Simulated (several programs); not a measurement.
# Many methods on one cell: AgF (CsCl type)

AgF in the CsCl-type structure, relaxed with r2SCAN in the unnamed code, was computed with several methods. The symmetry is Pm-3m (No. 221, cubic); a = 2.976 Å in the conventional setting, 13.17 Å³ an atom. Ag is surrounded by 8 F at 2.58 Å; F is surrounded by 8 Ag at 2.58 Å. The cell comes from a prototype generator: it can be a known phase or a hypothetical one. Spin polarisation is off.

```cif
data_structure
_symmetry_space_group_name_H-M 'P 1'
_symmetry_Int_Tables_number 1
_cell_length_a 2.9756
_cell_length_b 2.9756
_cell_length_c 2.9756
_cell_angle_alpha 90.000
_cell_angle_beta 90.000
_cell_angle_gamma 90.000
_cell_volume 26.35
loop_
_atom_site_label
_atom_site_type_symbol
_atom_site_fract_x
_atom_site_fract_y
_atom_site_fract_z
_atom_site_occupancy
Ag1 Ag 0.00000 0.00000 0.00000 1
F1 F 0.50000 0.50000 0.50000 1
```

Gaps and times are for a single point on this cell; volume and bulk modulus come from each method's own relaxation or energy curve at fixed shape. Times are rough, from shared hosts (Arm Neoverse V2). A star marks a curve whose lowest point is an end point. PM6 (MOPAC), PM7 (MOPAC), GFN1-xTB (tblite), GFN2-xTB (tblite) treat a cluster of cells at its zone centre, which samples few k points: where these miss a band edge, the gap comes out too large for that reason alone. Gaps from k meshes are read at a limited set of points (mesh, symmetry points, PBE's band edges), so each method's own least gap may be somewhat smaller. xTB and the PM methods were fitted mostly to molecules, and can miss a solid's gap by electronvolts. Minimal bases can be far off for gaps. Times of the plane-wave ladder aren't listed, since it ran on unlike processors and cards. d marks a direct gap, i an indirect one (no mark: not told apart), a dash a value that wasn't computed or didn't pass its checks.

```tsv
method	kind	gap (eV)	own volume (Å³/atom)	bulk modulus (GPa)	atoms computed	processor time
PBEsol	semilocal	–	12.93	–	2	–
light PBE (260 eV and a coarse mesh)	light plane-wave	overlap 0.45	–	–	2	0.8 s
PBE	semilocal	overlap 0.56	13.98	74	2	–
GFN1-xTB (tblite)	tight binding	1.48	13.33	116	cluster	–
LDA	semilocal	overlap 0.79	12.22	–	2	–
r2SCAN	semilocal	0.04 i	13.17	94	2	–
GFN2-xTB (tblite)	tight binding	0.23	–	–	cluster	–
PBE/SZV (CP2K)	small basis	overlap 0.41	14.59*	68*	2	–
PBE+SOC	semilocal	overlap 0.70	–	–	2	–
PBE/DZVP (CP2K)	small basis	overlap 0.53	14.06	70	2	–
PBE/single zeta (GPAW)	small basis	overlap 0.39	–	–	2	–
PM6 (MOPAC)	semi-empirical	2.15	–	–	cluster	–
PM7 (MOPAC)	semi-empirical	3.57	–	–	cluster	–
PBE0	hybrid	2.05 i	–	–	2	–
HSE06	hybrid	1.33 i	13.70	–	2	–
HSE06+SOC	hybrid	1.18 i	–	–	2	–
```

Against HSE06 (1.33 eV) and with closed or daggered gaps left aside, the nearest gap at the points sampled is that of HSE06+SOC (-0.15 eV) and the farthest that of PM7 (MOPAC) (+2.24 eV). HSE06 is only a yardstick of convenience, and nearness to it can be luck.

Volumes against r2SCAN's: PBEsol -1.9 %, PBE +6.1 %, GFN1-xTB (tblite) +1.2 %, LDA -7.2 %, PBE/DZVP (CP2K) +6.7 %, HSE06 +4.0 %.

With PBE the bands overlap or touch, or nearly. Semilocal functionals can close a real gap, so this doesn't show a metal; small gaps of other methods may in turn close between the points read or with spin-orbit coupling, and the solid may be a semimetal.

Only the rows marked +SOC include spin-orbit coupling.
